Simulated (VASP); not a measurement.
# Si12H in VASP: relaxation of the atoms with PBE

Aim: the relaxation of the atoms of Si12H with PBE.

All numbers are computed with VASP 6.6.1; they aren't measurements. Logs are shortened: lines on timing, memory, paths and dates and some standing lists are left out, and cuts for length are marked.

### 1 The structure

The cell holds a slab with vacuum, 13 atoms: a = 3.867 Å, b = 3.867 Å, c = 36.940 Å, α = 90.00°, β = 90.00°, γ = 120.00°.

The cell was built by a generator and needn't be a form met in nature.

### 2 Relaxation of the atoms, PBE

The input, INCAR:

```
SYSTEM = Si12H
  PREC = Accurate
  ENCUT = 520
  EDIFF = 1E-6
  ISMEAR = 0
  SIGMA = 0.05
  LREAL = .False.
  LASPH = .True.
  NELM = 120
  ALGO = Normal
  ISIF = 2
  LWAVE = .False.
  LCHARG = .False.
  LDIPOL = .True.
  IDIPOL = 3
  DIPOL = 0.5 0.5 0.500
  GGA = PE
  IBRION = 2
  NSW = 90
  EDIFFG = -0.02
  KPAR = 4
```

The input, KPOINTS:

```
Automatic mesh
0
Gamma
  10 10 1
  0 0 0
```

The input, POSCAR:

```
Si12H
1.0
    3.8668983000      0.0000000000      0.0000000000
   -1.9334491000      3.3488322000      0.0000000000
    0.0000000000      0.0000000000     36.9399364200
Si H
12 1
Direct
    0.0000000000      0.0000000000      0.2959410500
    0.6666670000      0.3333330000      0.3173090000
    0.6666670000      0.3333330000      0.3814128700
    0.3333330000      0.6666670000      0.4027808300
    0.3333330000      0.6666670000      0.4668847000
    0.0000000000      0.0000000000      0.4882526600
    0.0000000000      0.0000000000      0.5523538000
    0.6666670000      0.3333330000      0.5737217600
    0.6666670000      0.3333330000      0.6378256300
    0.3333330000      0.6666670000      0.6591935900
    0.3333330000      0.6666670000      0.7232974600
    0.0000000000      0.0000000000      0.7446654100
    0.0000000000      0.0000000000      0.2553345900
```

Potentials or basis: VASP PAW PBE potentials, release 64 (Si, H).

Run with:

```bash
cat potpaw_PBE.64/Si/POTCAR potpaw_PBE.64/H/POTCAR > POTCAR
mpirun -np 4 vasp_std > vasp.out
```

OUTCAR:

```text
SYSTEM = Si12H
   PREC = Accurate
   ENCUT = 520
   EDIFF = 1E-6
   ISMEAR = 0
   LREAL = .False.
   LASPH = .True.
   NELM = 120
   ISIF = 2
   GGA = PE
   IBRION = 2
   NSW = 90
   EDIFFG = -0.02

 ion  position               nearest neighbor table
   1  0.000  0.000  0.296-  13 1.50   2 2.37   2 2.37   2 2.37
   2  0.667  0.333  0.317-   1 2.37   1 2.37   1 2.37   3 2.37
   3  0.667  0.333  0.381-   4 2.37   4 2.37   4 2.37   2 2.37
   4  0.333  0.667  0.403-   3 2.37   3 2.37   3 2.37   5 2.37
   5  0.333  0.667  0.467-   6 2.37   6 2.37   6 2.37   4 2.37
   6  0.000  0.000  0.488-   7 2.37   5 2.37   5 2.37   5 2.37
   7  0.000  0.000  0.552-   6 2.37   8 2.37   8 2.37   8 2.37
   8  0.667  0.333  0.574-   7 2.37   7 2.37   7 2.37   9 2.37
   9  0.667  0.333  0.638-  10 2.37  10 2.37  10 2.37   8 2.37
  10  0.333  0.667  0.659-   9 2.37   9 2.37   9 2.37  11 2.37
  11  0.333  0.667  0.723-  12 2.37  12 2.37  12 2.37  10 2.37
  12  0.000  0.000  0.745-  11 2.37  11 2.37  11 2.37
  13  0.000  0.000  0.255-   1 1.50

  LATTYP: Found a hexagonal cell.
 ALAT       =     3.8668983000
 C/A-ratio  =     9.5528595671

  Lattice vectors:

 A1 = (   3.8668983000,   0.0000000000,   0.0000000000)
 A2 = (  -1.9334491000,   3.3488322000,   0.0000000000)
 A3 = (   0.0000000000,   0.0000000000,  36.9399364200)

Analysis of symmetry for initial positions (statically):
=====================================================================
 Subroutine PRICEL returns:
 Original cell was already a primitive cell.

 Routine SETGRP: Setting up the symmetry group for a
 hexagonal supercell.

 Subroutine GETGRP returns: Found  6 space group operations
 (whereof  6 operations were pure point group operations)
 out of a pool of 24 trial point group operations.

The static configuration has the point symmetry C_3v.

Analysis of symmetry for dynamics (positions and initial velocities):
=====================================================================
 Subroutine PRICEL returns:
 Original cell was already a primitive cell.

 Routine SETGRP: Setting up the symmetry group for a
 hexagonal supercell.

 Subroutine GETGRP returns: Found  6 space group operations
 (whereof  6 operations were pure point group operations)
 out of a pool of 24 trial point group operations.

The dynamic configuration has the point symmetry C_3v.

 Subroutine INISYM returns: Found  6 space group operations
 (whereof  6 operations are pure point group operations),
 and found     1 'primitive' translations

----------------------------------------------------------------------------------------

                                     Primitive cell

  volume of cell :     478.3572

  direct lattice vectors                    reciprocal lattice vectors
     3.866898300  0.000000000  0.000000000     0.258605198  0.149305775  0.000000000
    -1.933449100  3.348832200  0.000000000     0.000000000  0.298611558  0.000000000
     0.000000000  0.000000000 36.939936420     0.000000000  0.000000000  0.027070972

  length of vectors
     3.866898300  3.866898308 36.939936420     0.298611558  0.298611558  0.027070972

  position of ions in fractional coordinates (direct lattice)
     0.000000000  0.000000000  0.295941050
     0.666667000  0.333333000  0.317309000
     0.666667000  0.333333000  0.381412870
     0.333333000  0.666667000  0.402780830
     0.333333000  0.666667000  0.466884700
     0.000000000  0.000000000  0.488252660
     0.000000000  0.000000000  0.552353800
     0.666667000  0.333333000  0.573721760
     0.666667000  0.333333000  0.637825630
     0.333333000  0.666667000  0.659193590
     0.333333000  0.666667000  0.723297460
     0.000000000  0.000000000  0.744665410
     0.000000000  0.000000000  0.255334590

  ion indices of the primitive-cell ions
   primitive index   ion index
                 1           1
                 2           2
                 3           3
                 4           4
                 5           5
                 6           6
                 7           7
                 8           8
                 9           9
                10          10
[... 41 lines left out ...]
  0.400000  0.100000  0.000000     12.000000
  0.200000  0.200000  0.000000      6.000000
  0.300000  0.200000  0.000000     12.000000
  0.400000  0.200000  0.000000      6.000000
  0.300000  0.300000  0.000000      6.000000
   k-points           NKPTS =     14   k-points in BZ     NKDIM =     14   number of bands    NBANDS=     31
   number of dos      NEDOS =    301   number of ions     NIONS =     13
   total plane-waves  NPLWV = 252000
   dimension x,y,z NGX =    30 NGY =   30 NGZ =  280
   dimension x,y,z NGXF=    60 NGYF=   60 NGZF=  560
   ions per type =              12   1
   NGX,Y,Z   is equivalent  to a cutoff of  12.90, 12.90, 12.60 a.u.
   NGXF,Y,Z  is equivalent  to a cutoff of  25.80, 25.80, 25.20 a.u.
 SYSTEM =  Si12H
   PREC   = accura    normal or accurate (medium, high low for compatibility)
   ISTART =      0    job   : 0-new  1-cont  2-samecut
   ICHARG =      2    charge: 1-file 2-atom 10-const
   ISPIN  =      1    spin polarized calculation?
   LNONCOLLINEAR =      F non collinear calculations
   LSORBIT =      F    spin-orbit coupling
   LASPH  =      T    aspherical Exc in radial PAW
   ENCUT  =  520.0 eV  38.22 Ry    6.18 a.u.   7.19  7.19 68.68*2*pi/ulx,y,z
   NELM   =    120;   NELMIN=  2; NELMDL= -5     # of ELM steps
   EDIFF  = 0.1E-05   stopping-criterion for ELM
   LREAL  =      F    real-space projection
   EDIFFG = -.2E-01   stopping-criterion for IOM
   NSW    =     90    number of steps for IOM
   IBRION =      2    ionic relax: 0-MD 1-quasi-New 2-CG
   NFREE  =      1    steps in history (QN), initial steepest desc. (CG)
   ISIF   =      2    stress and relaxation
   ISYM   =      2    0-nonsym 1-usesym 2-fastsym
   POTIM  = 0.5000    time-step for ionic-motion
   TEBEG  =    0.0;   TEEND  =   0.0 temperature during run
   PSTRESS=    0.0 pullay stress
   NELECT =      49.0000    total number of electrons
   NUPDOWN=      -1.0000    fix difference up-down
   EMIN   =  10.00;   EMAX   =-10.00  energy-range for DOS
   EFERMI =   0.00;   METHOD = LEGACY
   ISMEAR =     0;   SIGMA  =   0.05  broadening in eV -4-tet -1-fermi 0-gaus
   EFERMI_NEDOS =   21; number of points for ismear=-14 and -15
   IALGO  =     38    algorithm
   IMIX   =      4    mixing-type and parameters
     AMIX     =   0.40;   BMIX     =  1.00
     AMIX_MAG =   1.60;   BMIX_MAG =  1.00
  volume/ion in A,a.u.               =      36.80       248.32
  Fermi-wavevector in a.u.,A,eV,Ry     =   0.765989  1.447510  7.983079  0.586740
  Thomas-Fermi vector in A             =   1.866230
   LORBIT       =      0    0 simple, 1 ext, 2 COOP (PROOUT), +10 PAW based schemes
   GGA     = PE    functional components
   LHFCALC =     F    Hartree Fock is set to
   AEXX    =    0.0000 exact exchange contribution
   IVDW    =     0    specifies the selected vdW correction
   LEPSILON=     F    determine dielectric tensor
   LRPA    =     F    only Hartree local field effects (RPA)
 conjugate gradient relaxation of ions
 non-spin polarized calculation
 Gauss-broadening in eV      SIGMA  =   0.05
  energy-cutoff  :      520.00
  volume of cell :      478.36
 maximum number of plane-waves:     12923
 NGX is ok and might be reduce to    30
   NGX = 15   NGY = 15   NGZ =137

 dipolmoment           0.000000      0.000000     -0.085063 electrons x Angstroem

--------------------------------------- Ionic step        1  -------------------------------------------

 number of electron      49.0000005 magnetization

 Free energy of the ion-electron system (eV)
  ---------------------------------------------------
  ext. energy  EPLUGINS =         0.00000000
  ---------------------------------------------------
  free energy    TOTEN  =       -67.06438995 eV

  energy without entropy =      -67.05712642  energy(sigma->0) =      -67.06075818

------------------------ aborting loop because EDIFF is reached ----------------------------------------

  FORCE on cell =-STRESS in cart. coord.  units (eV):
  Direction    XX          YY          ZZ          XY          YZ          ZX
  --------------------------------------------------------------------------------------
  -------------------------------------------------------------------------------------
  Total       -0.3446671     -0.3446671     -0.7909001     -0.0000000      0.0000000     -0.0000000
  in kB       -1.1544050     -1.1544050     -2.6489877     -0.0000000      0.0000000     -0.0000000
  external PRESSURE =      -1.6525992 kB  Pullay stress =       0.0000000 kB
[... 122 lines left out ...]
  FREE ENERGIE OF THE ION-ELECTRON SYSTEM (eV)
  ---------------------------------------------------
  free  energy   TOTEN  =       -67.1087070571 eV

  energy  without entropy=      -67.1024516347  energy(sigma->0) =      -67.10557935

 vacuum level on the upper side and lower side of the slab       (xc-potential included)        -0.053        -0.354

[... ionic steps 4 to 17 ...]

--------------------------------------- Ionic step       18  -------------------------------------------

 number of electron      49.0000006 magnetization

------------------------ aborting loop because EDIFF is reached ----------------------------------------
[... 89 lines left out ...]
--------------------------------------- Ionic step       20  -------------------------------------------

 number of electron      49.0000005 magnetization

 dipolmoment           0.000000      0.000000      0.017831 electrons x Angstroem

 Free energy of the ion-electron system (eV)
  ---------------------------------------------------
  ext. energy  EPLUGINS =         0.00000000
  ---------------------------------------------------
  free energy    TOTEN  =       -67.12686234 eV

  energy without entropy =      -67.12158733  energy(sigma->0) =      -67.12422483

 E-fermi :   0.8588     XC(G=0):  -5.2214

 val. band max:        0.8010737484   @ k =   0.3000   0.2000   0.0000
 cond. band min:       0.8645761857   @ k =   0.3000   0.0000   0.0000
 fundamental gap:      0.0635024373
 Fermi energy:         0.8587616567

 k-point     1 :       0.0000    0.0000    0.0000
  band No.  band energies     occupation
      1     -11.1650      2.00000
      2     -10.9447      2.00000
      3     -10.6027      2.00000
      4     -10.1318      2.00000
      5      -9.5855      2.00000
      6      -9.1244      2.00000
[... 465 lines left out ...]
     30       3.6619      0.00000
     31       3.9239      0.00000

------------------------ aborting loop because EDIFF is reached ----------------------------------------

 vacuum level on the upper side and lower side of the slab       (xc-potential included)         0.062        -0.200

  FORCE on cell =-STRESS in cart. coord.  units (eV):
  Direction    XX          YY          ZZ          XY          YZ          ZX
  --------------------------------------------------------------------------------------
  -------------------------------------------------------------------------------------
  Total        0.5429842      0.5429842     -0.2640519      0.0000000     -0.0000000     -0.0000000
  in kB        1.8186349      1.8186349     -0.8843977      0.0000000     -0.0000000     -0.0000000
  external PRESSURE =       0.9176240 kB  Pullay stress =       0.0000000 kB
[... 28 lines left out ...]
  FREE ENERGIE OF THE ION-ELECTRON SYSTEM (eV)
  ---------------------------------------------------
  free  energy   TOTEN  =       -67.1268623374 eV

  energy  without entropy=      -67.1215873292  energy(sigma->0) =      -67.12422483

 reached required accuracy - stopping structural energy minimisation

 vacuum level on the upper side and lower side of the slab         5.392         5.129
```

Run time: 15 min. Hardware: 4 MPI ranks of Intel Xeon Platinum 8488C (Sapphire Rapids), shared host; peak memory 0.7 GiB.

What came out:

```yaml
Free_energy: -67.1269 eV
Energy_gained_by_relaxing: 4.8 meV/atom
Ionic_steps: 20
Largest_force_after_relaxing: 0.017 eV/Å
Band_gap_on_the_k_mesh: none (metal or under the smearing width)
```

Forces on the atoms (eV/Å):
```
Si   0.000  0.000  0.014
Si   0.000  0.000  0.008
Si   0.000  0.000  0.006
Si   0.000  0.000 -0.017
Si   0.000  0.000 -0.009
Si   0.000  0.000  0.001
Si   0.000  0.000 -0.006
Si   0.000  0.000 -0.002
Si   0.000  0.000 -0.004
Si   0.000  0.000 -0.002
Si   0.000  0.000 -0.002
Si   0.000  0.000  0.005
H    0.000  0.000  0.008
```

Step by step:
```tsv
step	energy change (eV)	largest force (eV/Å)	pressure (GPa)
1	0.0000	0.7745	-0.17
2	-0.0406	0.4027	-0.14
3	-0.0443	0.2969	-0.13
4	-0.0540	0.1830	-0.06
5	-0.0540	0.2225	-0.05
6	-0.0588	0.1016	-0.03
7	-0.0592	0.1182	-0.03
8	-0.0605	0.0577	-0.01
9	-0.0608	0.0756	0.00
10	-0.0613	0.0288	0.01
11	-0.0614	0.0380	0.02
12	-0.0616	0.0274	0.03
13	-0.0617	0.0421	0.04
14	-0.0619	0.0358	0.05
15	-0.0620	0.0324	0.06
16	-0.0622	0.0275	0.07
17	-0.0623	0.0272	0.07
18	-0.0624	0.0267	0.08
19	-0.0624	0.0306	0.09
20	-0.0625	0.0166	0.09
```

Final structure:
```yaml
crystal:
  lattice:
    - [3.86690, 0.00000, 0.00000]
    - [-1.93345, 3.34883, 0.00000]
    - [0.00000, 0.00000, 36.93994]
  atoms:
    - { symbol: Si, position: [0.00000, 0.00000, 0.29670] }
    - { symbol: Si, position: [0.66667, 0.33333, 0.31738] }
    - { symbol: Si, position: [0.66667, 0.33333, 0.38148] }
    - { symbol: Si, position: [0.33333, 0.66667, 0.40297] }
    - { symbol: Si, position: [0.33333, 0.66667, 0.46711] }
    - { symbol: Si, position: [0.00000, 0.00000, 0.48847] }
    - { symbol: Si, position: [0.00000, 0.00000, 0.55264] }
    - { symbol: Si, position: [0.66667, 0.33333, 0.57397] }
    - { symbol: Si, position: [0.66667, 0.33333, 0.63831] }
    - { symbol: Si, position: [0.33333, 0.66667, 0.65927] }
    - { symbol: Si, position: [0.33333, 0.66667, 0.72388] }
    - { symbol: Si, position: [0.00000, 0.00000, 0.74082] }
    - { symbol: H, position: [0.00000, 0.00000, 0.25597] }
```

Levels at points of the mesh, in eV from the Fermi level:
```tsv
k point	band 21	band 22	band 23	band 24	band 25	band 26	band 27	band 28
(0.00, 0.00, 0.00)	-0.57	-0.57	-0.36	-0.36	0.42	1.23	1.38	1.59
(0.50, 0.00, 0.00)	-2.21	-1.92	-1.83	-1.56	-0.21	0.54	0.72	0.97
```
